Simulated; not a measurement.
# ZnHgTe₂: from a trial structure to a relaxed crystal

Computed with DFT PBE, scalar-relativistic, plane waves, PAW. Cutoff 420 eV, Γ-centred k mesh, Gaussian smearing, no spin polarisation in the final step.

The start puts ZnHgTe₂ on the sites of a reported KNbS2 cell (P6_3/mmc, No. 194), with Zn in place of K, Hg in place of Nb, Te in place of S, at a guessed volume.

```xyz
8
Lattice="3.8222 0.0000 0.0000 -1.9111 3.3101 0.0000 0.0000 0.0000 18.5340" Properties=species:S:1:pos:R:3 pbc="T T T"
Zn    0.0000    0.0000    0.0000
Zn    0.0000    0.0000    9.2670
Hg    0.0000    0.0000    4.6335
Hg    0.0000    0.0000   13.9005
Te    0.0000    2.2068    2.8357
Te    1.9111    1.1034   12.1027
Te    0.0000    2.2068    6.4313
Te    1.9111    1.1034   15.6983
```

Cell and atoms relax at zero pressure; the relaxation can't lower the symmetry of the start. After a coarse first stage the cell is made exact in the group found at 0.06 Å.

Energies over the elements count from the elements' standard structures at the same level, with no empirical corrections.

Q: What does it relax into?

A: It keeps P6_3/mmc (No. 194), but not the shape of the type it started on. Conventional cell: a = 4.071 Å, c = 15.020 Å. Zn has 6 Te at 2.87 Å; Hg has 6 Te at 3.16 Å, 2 Zn at 3.76 Å and 6 Hg at 4.07 Å; Te is coordinated by 3 Zn at 2.87 Å and 3 Hg at 3.16 Å.

```xyz
8
Lattice="4.0712 0.0000 0.0000 -2.0356 3.5258 0.0000 0.0000 0.0000 15.0202" Properties=species:S:1:pos:R:3 pbc="T T T"
Zn    0.0000    0.0000    0.0000
Zn    0.0000    0.0000    7.5101
Hg    0.0000    0.0000    3.7550
Hg    0.0000    0.0000   11.2651
Te    0.0000    2.3505    1.6391
Te    2.0356    1.1753    9.1492
Te    0.0000    2.3505    5.8709
Te    2.0356    1.1753   13.3810
```

Q: What are its volume, energy, density and gap?

A: The volume per atom is 26.95 Å³ and the density is 8.03 g/cm³. The energy over the elements is -0.01 eV/atom and the gap on the 12×12×4 mesh is 0 eV (a metal).

The final run used a 12×12×4 mesh on its 8-atom cell and 0.10 eV smearing. For metals, differences of a few meV/atom aren't resolved. Spin–orbit coupling is left out. A structure relaxed within its symmetry needn't be a true minimum.

Cost: 3 runs of about 4.6 core-minutes in all, on Intel Xeon 6975P-C (Granite Rapids) (shared hosts).